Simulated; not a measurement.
# Formation energy of LuAs

```xyz
2
Lattice="0.0000 2.8485 2.8485 2.8485 0.0000 2.8485 2.8485 2.8485 0.0000" Properties=species:S:1:pos:R:3 pbc="T T T"
Lu    2.8485    2.8485    2.8485
As    0.0000    0.0000    0.0000
```

The cell comes from a relaxation on PAW files under the same functional, begun from a database entry that needn't be the ground state.

All numbers are PBE results (scalar-relativistic) from the program, with a Γ-centred 13×13×13 k mesh, Fermi–Dirac smearing of 0.05 eV, no spin polarisation. Methods: LAPW: all electrons, basis error target 0.5 meV/atom; PAW: frozen-core files, cutoff 420 eV.

The elements are taken as As grey As, Lu hcp, each relaxed on PAW files under the same functional and computed by the same method as the compound; zero-point and thermal terms are left out. PBE lacks dispersion, which leaves layered or molecular solids underbound, be they references or the compound itself.

Spin–orbit coupling is left out, which matters for the heavy atoms.

**Question.** What is the formation energy by LAPW, and how far do the other methods lie from it?

**Answer.** -1.435 eV/atom; PAW -0.4 meV/atom. The compound is bound against these elements; other compounds of the system weren't compared.

**Question.** Give the LAPW value for one formula unit in kJ/mol.

**Answer.** -1.435 eV/atom × 2 atoms × 96.485 kJ/(mol·eV) = -276.9 kJ/mol, at zero temperature and without zero-point motion.

Time and hardware: of two timed runs behind this (inputs of 2 atoms), the shorter needed 7.6 s of wall time and the longer 38 s, on one thread of Intel Xeon Platinum 8488C (Sapphire Rapids). Launch command: `dft run input.yaml --threads 1 --pin off --max-ram 2048MiB --backend cpu --events-out ev --progress --plain --runs-dir out`. The hosts were shared, so the times are rough. The program was a development build.
